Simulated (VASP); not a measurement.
**Results of a VASP single-point calculation on Be2C (antifluorite)**

POSCAR

```
C  Be
 1.0000000000000000
     0.0000000000000000    2.1604856385051030    2.1604856385051030
     2.1604856385051030    0.0000000000000000    2.1604856385051030
     2.1604856385051030    2.1604856385051030   -0.0000000000000000
 C   Be
   1   2
Cartesian
 -0.0000000000000000  0.0000000000000000 -0.0000000000000000
  1.0802428192525513  1.0802428192525513  1.0802428192525513
  3.2407284577576547  3.2407284577576547  3.2407284577576547
```

```
gap between bands v and c : 1.16 eV
least direct gap          : 4.14 eV
```

Band v is the last that the valence electrons fill when counted band by band, and c is the next. Levels in eV from the top of v:

```csv
point,v−1,v,c,c+1
Γ,0.00,0.00,4.14,4.14
X,-4.75,-4.75,1.16,5.76
K,-6.31,-4.01,3.31,8.33
L,-1.84,-1.84,5.02,5.02
W,-5.93,-5.93,5.73,8.17
```

**Question.** Which of these levels of theory gave these results?
A. r²SCAN
B. LDA
C. PBE0
D. PBE with spin–orbit coupling
E. PBE
F. PBEsol
G. HSE06

**Answer.** E.

The INCAR was:

```
IBRION = -1
ISIF = 2
NSW = 0
LREAL = .FALSE.
SIGMA = 0.02
ENCUT = 520
PREC = Accurate
EDIFF = 1E-7
GGA = PE
LELF = .TRUE.
LASPH = .TRUE.
NELM = 120
LWAVE = .FALSE.
ISMEAR = -1
LCHARG = .TRUE.
NBANDS = 11
```

A run of the PBE single point behind this (3 atoms in its input) took 6.8 s (wall time) on one MPI rank of Intel Xeon Platinum 8488C. The command was `mpirun -np 1 vasp_std`. The host was shared with other jobs, which can slow a run.
